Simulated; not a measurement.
# ZrSeS: rattling a relaxed structure

It was reached by relaxing an invented guess, and it needn't be the stable form of this composition.

Computed with an electronic-structure code, DFT PBE, scalar-relativistic, plane waves, PAW. Cutoff 420 eV; k points 12×12×1 on the computed 3-atom cell (Γ-centred); Gaussian smearing, width 0.02 eV; no spin polarisation.

The cell below (3 atoms, layer group p3m1 (No. 69)) is relaxed within its symmetry. The sheet is periodic along a and b; c holds vacuum.

```cif
data_structure
_symmetry_space_group_name_H-M 'P 1'
_symmetry_Int_Tables_number 1
_cell_length_a 3.7408
_cell_length_b 3.7408
_cell_length_c 29.9913
_cell_angle_alpha 90.000
_cell_angle_beta 90.000
_cell_angle_gamma 120.000
_cell_volume 363.46
loop_
_atom_site_label
_atom_site_type_symbol
_atom_site_fract_x
_atom_site_fract_y
_atom_site_fract_z
_atom_site_occupancy
Zr1 Zr 0.00000 0.00000 0.29630 1
Se1 Se 0.33333 0.66667 0.35094 1
S1 S 0.66667 0.33333 0.25002 1
```

For the test a repeat of it with 6 atoms (edges 7.48, 3.74 Å) was strained at random (σ = 1.5 % a component), the atoms were moved at random (σ = 0.05 Å), and all was relaxed again on a coarse 4×4×1 mesh (in the run’s order of axes) with 0.10 eV smearing, with no symmetry imposed.

Task: Is the structure stable against such a distortion?

Result: It returns, within 1 meV/atom of the unmoved cell on that mesh and with the same symmetry when read at 0.1 Å (Cm at 0.01 Å, so small strains and shifts remain). So it is stable against the distortions that fit this cell and that this random move excites. Modes that don't fit the cell aren't tested.

Wall-clock times, where recorded: PBE single point (6 atoms), 22 s; PBE cell relaxation (2 runs, 3 to 6 atoms), 88 s to 3.3 min each. They ran on one thread of Arm Neoverse V2. Launch command: `dft run input.yaml --threads 1 --pin off --max-ram 2560MiB --backend cpu --events-out ev --progress --plain --runs-dir out`. This isn't a like-for-like benchmark. The hosts were shared with other jobs. The program was a development build.
